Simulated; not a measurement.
# Structure relaxation of Be2Cr

Theory: DFT PBE, scalar-relativistic, plane waves, PAW. Cutoff 420 eV, Γ-centred k mesh, Gaussian smearing, no spin polarisation in the final step.

The start puts Be2Cr on the sites of a reported Cr2B cell (I4/mcm, No. 140), with Cr in place of B, Be in place of Cr, at a guessed volume.

```
CELL_PARAMETERS angstrom
-2.58698 2.58698 2.15340
2.58698 -2.58698 2.15340
2.58698 2.58698 -2.15340
ATOMIC_POSITIONS crystal
Be 0.66700 0.16700 0.83400
Be 0.16700 0.33300 0.50000
Be 0.33300 0.83300 0.16600
Be 0.83300 0.66700 0.50000
Cr 0.25000 0.25000 0.00000
Cr 0.75000 0.75000 0.00000
```

Steps on the 6×6×6 mesh (6 atoms). 10 of 10 steps are shown, and the free energy counts from the last. Trial steps that were taken back and renewals of the plane-wave basis can be among the rows.

```tsv
step	ΔF (meV/atom)	V (Å³/atom)	P (GPa)	largest force component (eV/Å)
1	300.3	9.61	23.08	0.114
2	167.9	10.53	9.00	0.109
3	85.7	11.29	2.22	0.243
4	38.4	11.98	0.82	0.108
5	22.5	12.26	-0.71	0.072
6	14.7	12.27	0.92	0.008
7	14.2	12.38	-0.16	0.002
8	1.6	12.38	1.53	0.002
9	0.1	12.57	0.23	0.000
10	0.0	12.57	0.23	0.000
```

A final relaxation ran on a 12×12×22 mesh. The relaxed crystal, P4/mmm (No. 123):

Space group P4/mmm (No. 123). a = 4.220 Å, b = 4.220 Å, c = 2.120 Å, α = 90.00°, β = 90.00°, γ = 90.00°
```csv
atom,site,symmetry,x,y,z
Be,2f,mmm.,0.5000,0.0000,0.0000
Cr,1b,4/mmm,0.0000,0.0000,0.5000
```

```yaml
Volume_per_atom: 12.58 Å³
Density: 3.08 g/cm³
Energy_over_the_elements: 0.53 eV/atom
Gap_on_the_12×12×22_mesh: 0 eV (a metal)
```

Formation energies are uncorrected and refer to the elements' standard structures at the same level.

The final run used a 12×12×22 mesh on its 3-atom cell and 0.10 eV smearing. For metals, differences of a few meV/atom aren't resolved.

A structure relaxed within its symmetry needn't be a true minimum.

Cost: 3 runs of about 1.4 core-minutes in all, on Arm Neoverse V1 (shared hosts).